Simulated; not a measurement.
# GeSb₂O: start and end of a relaxation

The guess for GeSb₂O was made by a generator: random cell by space group and Wyckoff sites (P6/mmm, No. 191). Its size is a rough estimate.

start:

Space group P6/mmm (No. 191). a = 3.707 Å, b = 3.707 Å, c = 7.138 Å, α = 90.00°, β = 90.00°, γ = 120.00°
| atom | site | symmetry | x | y | z |
| --- | --- | --- | --- | --- | --- |
| Ge | 1b | 6/mmm | 0.0000 | 0.0000 | 0.5000 |
| Sb | 2e | 6mm | 0.0000 | 0.0000 | 0.7598 |
| O | 1a | 6/mmm | 0.0000 | 0.0000 | 0.0000 |

Theory: DFT PBE, scalar-relativistic, plane waves, PAW. Cutoff 420 eV, Gaussian smearing, Γ-centred meshes. Cell and atoms relax first on a coarse mesh and then on a finer one. In between, the cell is made exact in the group found at 0.06 Å. In metals the finer mesh still leaves noise of several meV/atom or more. The steps can't lower the symmetry of their start. No spin polarisation.

end:

Space group P6/mmm (No. 191). a = 3.209 Å, b = 3.209 Å, c = 9.982 Å, α = 90.00°, β = 90.00°, γ = 120.00°
```
atom  site  symmetry       x       y       z
  Ge    1b     6/mmm  0.0000  0.0000  0.5000
  Sb    2e       6mm  0.0000  0.0000  0.8008
   O    1a     6/mmm  0.0000  0.0000  0.0000
```

The symmetry stays P6/mmm (No. 191). The volume per atom grows by 4.8 %, from 21.2 to 22.3 Å³. The shortest distance goes from 1.71 Å (Sb–O) to 1.99 Å (Sb–O). The ratio c/a of the conventional cell changes by a factor of 1.62. The energy falls by about 4.0 eV/atom (the start's value is from the coarse mesh).

For GeSb₂O, the volume per atom is 22.26 Å³, the density is 6.19 g/cm³ and the formation energy is −0.07 eV/atom. The gap on the 18×18×6 mesh of the 4-atom cell is 0 eV (a metal).

Formation energies are uncorrected and refer to the elements' standard structures at the same level (O₂ as a molecule).

The last run used Gaussian smearing of 0.10 eV. These runs have no spin–orbit coupling, which can matter for Sb. A structure relaxed within its symmetry needn't be a true minimum. In all, the 3 runs took 3.1 min on 1 thread of Intel(R) Xeon(R) Processor @ 2.70GHz, with other jobs on the host. Another cell of GeSb2O relaxed alike, in Amm2, lies 125 meV/atom lower, so this cell isn't the stable form at this level.
